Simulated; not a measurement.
Level of theory: DFT PBE, scalar-relativistic, plane waves, PAW. All cells share a 420 eV cutoff and Γ-centred k meshes spaced at most about 0.3 Å⁻¹ (about 0.25 or finer for metals, 2π included). No spin polarisation.

Each guess is relaxed in cell and atoms at zero pressure, on a coarse mesh first where it starts far from rest and then on a converged one. The steps can't lower the symmetry of the start, but it can rise. Energies are static (0 K, no zero-point motion).

Two unrelaxed guesses for Li₂B:

Guess 1.

```
CELL_PARAMETERS angstrom
3.09286 0.00000 0.00000
-1.54643 2.67850 0.00000
0.00000 0.00000 3.34786
ATOMIC_POSITIONS crystal
Li 0.33333 0.66667 0.50000
Li 0.66667 0.33333 0.50000
B 0.00000 0.00000 0.00000
```

Guess 2.

```
CELL_PARAMETERS angstrom
-1.16012 1.65279 3.47782
1.16012 -1.65279 3.47782
1.16012 1.65279 -3.47782
ATOMIC_POSITIONS crystal
Li 0.35300 0.35300 0.00000
Li 0.64700 0.64700 0.00000
B 0.00000 0.00000 0.00000
```

Question: Where do they end, and which end is lower?

Answer: Guess 1 ends lower, by 53 meV/atom. Guess 1: P6/mmm at 9.2 Å³/atom → P6/mmm at 8.9 Å³/atom; Guess 2: Immm at 8.9 Å³/atom → Immm at 9.3 Å³/atom. Counting B atoms around Li (those within 1.25 times the shortest such distance or 1.15 times the sum of covalent radii), the end of guess 1 has Li 6 and the end of guess 2 has Li 5. End of guess 1. Conventional cell: a = 3.870 Å, c = 2.054 Å. Li has 2 Li at 2.05 Å, 3 Li at 2.23 Å and 6 B at 2.46 Å; B has 2 B at 2.05 Å and 12 Li at 2.46 Å. End of guess 2. Conventional cell: a = 2.085 Å, b = 3.770 Å, c = 7.099 Å. Around Li lie 3 Li at 2.09–2.20 Å, 5 B at 2.42–2.45 Å and 4 Li at 2.54 Å; B has 2 B at 2.09 Å and 10 Li at 2.42–2.45 Å.

Ends held by symmetry can be saddle points. Neither end is the lowest form computed: that has space group I4/mcm (No. 140) and lies 0.32 eV/atom below the better end. Even the lowest of the cells shown lies +0.36 eV/atom against the elements. Some structure types and database cells were kept out of the candidates from the start, so a known form may be missing.
